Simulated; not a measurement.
# Polymorphs of PrBe3Si

Theory: DFT PBE, scalar-relativistic, plane waves, PAW, and for the lanthanide a 4f-in-core norm-conserving potential. All cells share a 660 eV cutoff and Γ-centred k meshes spaced at most about 0.3 Å⁻¹ (about 0.25 or finer for metals, 2π included). No spin polarisation.

Formation energies are uncorrected and refer to the elements' standard structures at the same level.

Temperature and zero-point effects are left out. The comparison covers the computed candidates alone.

Invented guesses were relaxed alike, and ends that match in structure were merged. ΔE counts from the first row. Coordination counts Be or Pr atoms around Si (for each partner element, those within 1.25 times its shortest distance or 1.15 times the sum of covalent radii, where it is the nearest in units of that sum or under 1.3; a plus sign parts groups by distance over the sum of covalent radii). The ends were matched against large subsets of the Crystallography Open Database and the Materials Project, so a missing match doesn't prove that a structure is unreported.

```csv
#,reached from,type and space group,atoms,Å³/atom,coordination,ΔE (meV/atom),gap on mesh (eV),in databases
1,NdCoSi3 type (I4mm),I4mm (No. 107),5,14.7,Si 4+6,0,0.00,no match
2,LaGa3Pd type (I-4m2),I-4m2 (No. 119),5,14.5,Si 8+4,21,0.00,no match
3,random cell,Amm2 (No. 38),5,15.1,Si 12,142,0.00,no match
```

The lowest: Space group I4mm (No. 107), tetragonal, a = 3.942 Å, c = 9.458 Å. Pr is surrounded by 12 Be at 3.03–3.12 Å, 4 Si at 3.03 Å, 1 Si at 3.54 Å, 1 Be at 3.55 Å and 4 Pr at 3.94 Å; around Be on a site of symmetry 4mm lie 4 Be at 2.27 Å, 1 Si at 2.37 Å and 4 Pr at 3.03 Å; Be on a site of symmetry 2mm is surrounded by 2 Be at 2.27 Å, 2 Si at 2.32 Å, 4 Be at 2.79 Å and 4 Pr at 3.04–3.12 Å; Si is surrounded by 5 Be at 2.32–2.37 Å, 4 Pr at 3.03 Å and 1 Pr at 3.54 Å. Its energy over the elements is −0.23 eV/atom. Whether it is stable depends on the other phases of the system, which aren't compared here. An observed structure of this formula, if there is one, may be missing.

```
Pr Be Si
1.0
    -1.97110    1.97110    4.72924
     1.97110   -1.97110    4.72924
     1.97110    1.97110   -4.72924
Pr Be Si
1 3 1
Direct
  0.02058 0.02058 0.00000
  0.39561 0.39561 0.00000
  0.27639 0.77639 0.50000
  0.77639 0.27639 0.50000
  0.64603 0.64603 0.00000
```

The second: Space group I-4m2 (No. 119), tetragonal, a = 3.823 Å, c = 9.945 Å. Around Pr lie 8 Be at 2.96 Å, 4 Be at 3.14 Å, 4 Si at 3.14 Å, 2 Be at 3.77 Å and 4 Pr at 3.82 Å; around Be on a site of symmetry 2mm lie 2 Si at 2.30 Å, 3 Be at 2.30–2.40 Å and 4 Pr at 2.96 Å; around Be on a site of symmetry -4m2 lie 4 Be at 2.30 Å, 4 Si at 2.70 Å and 4 Pr at 3.14 Å; Si is surrounded by 4 Be at 2.30 Å, 4 Be at 2.70 Å and 4 Pr at 3.14 Å. Counting Be or Pr atoms around Si, the first has Si 4+6 and the second has Si 8+4. Cells relaxed within their symmetry can be saddle points.

Space group I-4m2 (No. 119). a = 3.823 Å, b = 3.823 Å, c = 9.945 Å, α = 90.00°, β = 90.00°, γ = 90.00°
| atom | site | symmetry | x | y | z |
| --- | --- | --- | --- | --- | --- |
| Pr | 2a | -4m2 | 0.0000 | 0.0000 | 0.0000 |
| Be | 4e | 2mm. | 0.5000 | 0.5000 | 0.1207 |
| Be | 2c | -4m2 | 0.0000 | 0.5000 | 0.2500 |
| Si | 2d | -4m2 | 0.5000 | 0.0000 | 0.2500 |

Some candidate types were left out of the draw beforehand, so a known form may be missing.

The lanthanide is trivalent by construction, without f bands, f moments or other valences. The reference runs of the other elements, and any phases without the lanthanide, used 420 eV, which shifts energies against them by under 10 meV/atom. The lanthanide's reference is the lowest of its hcp, dhcp and fcc cells.
